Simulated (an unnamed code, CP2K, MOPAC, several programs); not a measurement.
Energy against volume for In3Sb2N, ordered on the zincblende lattice (Imm2) with 6 atoms a cell, at fixed shape and fractional coordinates, computed by several methods (PBE and r2SCAN, where shown, with plane waves in the unnamed code); the cell shown is that of r2SCAN. With free coordinates or axes held, a curve is too stiff, and on another method's shape its minimum isn't the method's own volume. Space group Imm2 (No. 44), orthorhombic; a = 4.211 Å, b = 12.906 Å, c = 5.997 Å in the conventional setting, 27.16 Å³ an atom. Around N lie 4 In at 2.16–2.34 Å; around In lie 2 N at 2.34 Å and 2 Sb at 2.84 Å; around Sb lie 4 In at 2.80–2.84 Å; around In lie 1 N at 2.16 Å and 3 Sb at 2.80–2.84 Å. Values at 0 K without nuclear motion; spin polarisation is off, and the phase may be a hypothetical one. Energies count from each curve's lowest point; fits are third-order Birch-Murnaghan.

```
N In Sb
1.0
    -2.10563    6.45315    2.99842
     2.10563   -6.45315    2.99842
     2.10563    6.45315   -2.99842
N In Sb
1 3 2
Direct
  0.00398 0.00398 0.00000
  0.17369 0.67369 0.50000
  0.65813 0.79461 0.86352
  0.93109 0.79461 0.13648
  0.32824 0.99155 0.33668
  0.65487 0.99155 0.66332
```

**Question.** PBE/DZVP (CP2K), on the shape of the cell shown, gives
```csv
V (Å³/atom),E (meV/atom)
23.902,163.15
25.532,58.26
27.162,9.20
28.791,0.00
30.421,19.16
```
What equilibrium volume and bulk modulus follow?

**Answer.** V₀ = 28.43 Å³ an atom and B₀ = 52 GPa.

**Question.** PM7 (MOPAC), on the shape of the cell shown, as a cluster of 48 atoms at the zone centre, gives
```csv
V (Å³/atom),E (meV/atom)
23.902,69.44
25.532,0.00
27.162,5.44
28.791,68.20
30.421,173.59
```
What equilibrium volume and bulk modulus follow?

**Answer.** V₀ = 26.19 Å³ an atom and B₀ = 105 GPa.

**Question.** PBE, on the shape of its own relaxed cell, gives
```
V (Å³/atom)  E (meV/atom)
     26.408         18.86
     27.251          4.49
     28.094          0.00
     28.937          3.79
     29.780         14.51
```
What equilibrium volume and bulk modulus follow?

**Answer.** V₀ = 28.10 Å³ an atom and B₀ = 52 GPa.

**Question.** PBE/SZV (CP2K), on the shape of the cell shown, gives
```tsv
V (Å³/atom)	E (meV/atom)
23.902	224.44
25.532	93.37
27.162	24.42
28.791	0.00
30.421	7.56
```
What equilibrium volume and bulk modulus follow?

**Answer.** V₀ = 29.15 Å³ an atom and B₀ = 52 GPa.

light PBE (260 eV, its own mesh), on the shape of the cell shown:

| V (Å³/atom) | E (meV/atom) |
| --- | --- |
| 24.989 | 75.01 |
| 26.075 | 32.62 |
| 27.162 | 13.18 |
| 28.248 | 0.00 |
| 29.334 | 2.70 |
| 30.421 | 20.99 |

The points scatter about a smooth fit, as a low cutoff and a light mesh can make them, so no fit is quoted.

Wall times: PBE single point in the unnamed code (11 runs, 6 atoms), 3.1 to 16 s each on 2 threads. They ran on Arm Neoverse V2. The times give a sense of scale. The hosts were shared, so the times are rough. The unnamed code was a development build.
